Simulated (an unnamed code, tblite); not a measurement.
# CdCu2GeSe4 with GFN1-xTB from a Python script

These are simulated results from tblite 0.8.0, not measurements. The cell was built from a prototype and was relaxed with r2SCAN in plane waves (unnamed code). It may be hypothetical. All runs are without spin polarisation.

It is tetragonal, I-42m (No. 121); conventional cell a = 5.772 Å, c = 11.092 Å, 23.10 Å³ an atom. Cu has 4 Se at 2.41 Å; Cd has 4 Se at 2.66 Å; Ge has 4 Se at 2.41 Å; Se has 1 Ge at 2.41 Å and 2 Cu at 2.41 Å and 1 Cd at 2.66 Å.

tblite solves periodic systems at the zone centre alone, so the script builds a cluster of 2×2×1 conventional cells (64 atoms), which folds in a coarse mesh of k points.

run.py reads:

```python
import json
from ase import Atoms
from ase.build import make_supercell
from ase.units import Bohr, GPa, Hartree
from tblite.interface import Calculator

atoms = Atoms(['Cu', 'Cu', 'Cd', 'Ge', 'Se', 'Se', 'Se', 'Se'],
              cell=[[-2.885939, 2.885939, 5.546026], [2.885939, -2.885939, 5.546026], [2.885939, 2.885939, -5.546026]],
              scaled_positions=[[0.75, 0.25, 0.5], [0.25, 0.75, 0.5], [-0.0, -0.0, -0.0], [0.5, 0.5, 0.0], [0.865882, 0.865882, 0.461269], [0.134118, 0.595386, 0.0], [0.595386, 0.134118, 0.0], [0.404614, 0.404614, 0.538731]],
              pbc=True)
cluster = make_supercell(atoms, [[0, 2, 2], [2, 0, 2], [1, 1, 0]])
calc = Calculator('GFN1-xTB', cluster.numbers, cluster.positions / Bohr, lattice=cluster.cell[:] / Bohr, periodic=cluster.pbc)
calc.set('temperature', 0.02 / Hartree)
calc.set('max-iter', 150)
res = calc.singlepoint()
levels = res.get('orbital-energies') * Hartree
nv = round(res.get('orbital-occupations').sum() / 2)
cells = len(cluster) // len(atoms)
out = {'energy_per_cell': res.get('energy') * Hartree / cells, 'homo': levels[nv - 1], 'lumo': levels[nv],
       'stress': (-res.get('virial') * Hartree / cluster.get_volume() / GPa).tolist(), 'charges': res.get('charges')[:len(atoms)].tolist(), 'electrons': 2 * nv / cells}
json.dump(out, open('results.json', 'w'))
for key, value in out.items():
    print(key, value)
```

Command: `python run.py`.

The log:

```
------------------------------------------------------------
  cycle        total energy    energy error   density error
------------------------------------------------------------
      1     -200.3712638313  -2.0001674E+02   6.6351842E-01
      2     -195.9393042097   4.4319596E+00   6.9694285E-01
      3     -191.4569667856   4.4823374E+00   4.6649362E-01
      4     -203.1392238463  -1.1682257E+01   8.7885351E-02
      5     -202.9942415432   1.4498230E-01   8.7121400E-02
      6     -203.1054633866  -1.1122184E-01   6.8641398E-02
      7     -203.2166044991  -1.1114111E-01   2.5580114E-02
      8     -203.2273112740  -1.0706775E-02   8.2019287E-03
      9     -203.2295150825  -2.2038085E-03   4.6555207E-03
     10     -203.2297809860  -2.6590348E-04   4.9713303E-03
     11     -203.2302596067  -4.7862066E-04   2.6233086E-03
     12     -203.2304394599  -1.7985324E-04   2.4481766E-04
     13     -203.2304399191  -4.5920621E-07   1.7341782E-04
     14     -203.2304407388  -8.1970745E-07   1.0013171E-04
     15     -203.2304408195  -8.0710180E-08   4.6194679E-05
     16     -203.2304408374  -1.7840364E-08   2.5875075E-05
     17     -203.2304408442  -6.8438908E-09   9.3593817E-06
------------------------------------------------------------

energy_per_cell -691.2727472142501
homo -9.492928847520153
lumo -9.49292858133936
stress [[0.25280952685542096, -4.261983309668806e-06, 1.1461700345068105e-05], [-4.261983309529696e-06, 0.2528095268563906, 1.1461700387768726e-05], [1.1461700344958573e-05, 1.1461700388486453e-05, -1.245927691451402]]
charges [-0.27923918668563963, -0.2792391866856603, 0.33271617650739416, 0.24079694737145796, -0.0037973555011978632, -0.0037808450216261155, -0.003780845021585995, -0.003763433495337358]
electrons 52.0
```

The cycle table is in hartree for the whole cluster, and the lines after it are in eV (the energy for one cell). The printed stress is in GPa and positive in compression, and the pressure is its mean diagonal.

GFN1-xTB gives no gap at the points read. On the same cell, plane-wave PBE (unnamed code, 6×6×6 k points and the special points) gives no gap at the points read and r2SCAN a gap of 0.16 eV; on shared hosts these took about 61 and 130 core-seconds on the 8-atom cell. Semilocal gaps usually lie below measured ones.

The same script was run on cells scaled at fixed shape and fractional coordinates:

```tsv
volume (Å³/atom)	energy (meV/atom)	pressure (GPa, positive in compression)	gap (eV)
20.32	84.3	11.27	0.04
21.71	17.5	4.56	0.00
23.10	0.0	-0.25	0.00
24.48	18.0	-3.73	0.00
25.87	61.8	-6.26	0.00
```

A Birch-Murnaghan fit puts the minimum at 23.01 Å³/atom, 0.4 % below the given cell, with a bulk modulus of 69 GPa at fixed shape.

xTB was fitted mostly to molecules, and a small cluster samples few k points, so gaps, pressures and kinks along a curve can be far from a solid's.

The runs are scalar-relativistic, without spin-orbit coupling.
